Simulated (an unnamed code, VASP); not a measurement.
# GaSbH2: VASP beside the unnamed code

```
CELL_PARAMETERS angstrom
4.37026 0.00000 0.00000
-2.18513 3.78476 0.00000
0.00000 0.00000 32.00000
ATOMIC_POSITIONS crystal
Ga 0.33333 0.66667 0.51273
Sb 0.66667 0.33333 0.48689
H 0.33333 0.66667 0.56161
H 0.66667 0.33333 0.43346
```

The cell was built by a generator and needn't be a form met in nature.

Alike in both runs: functional PBE; dispersion D3(BJ); k mesh 9 × 9 × 1; occupations gaussian, width 0.02 eV; no spin polarisation.

The unnamed code relaxed the structure, and its values are those at the end. VASP's run is a single point on that final structure, the one shown.

|  | VASP | unnamed code |
| --- | --- | --- |
| version | VASP 6.6.1 | unnamed code |
| potentials or method | VASP PAW PBE potentials, release 64 (Ga_d, Sb, H) | scalar-relativistic, plane waves, PAW |
| plane-wave cutoff (eV) | 520 | 420 |
| valence electrons in the cell | 20 | 30 |

```tsv
	VASP	unnamed code	unnamed code less VASP
gap on the k mesh at the Fermi level (eV)	1.26	1.26	-0.002
least direct gap on the mesh (eV)	1.26	1.26	-0.002
rms of the force components (eV/Å)	0.041	0.002	-0.0394
```

The functional is the same, so the differences come from potentials, cutoffs and numerics. The two sets of potentials don't hold the same shells in valence.

Caveats: spin-orbit coupling is left out, which moves the levels of the heavy elements. Expect the measured gap to be larger: semilocal functionals such as PBE lack the derivative discontinuity.
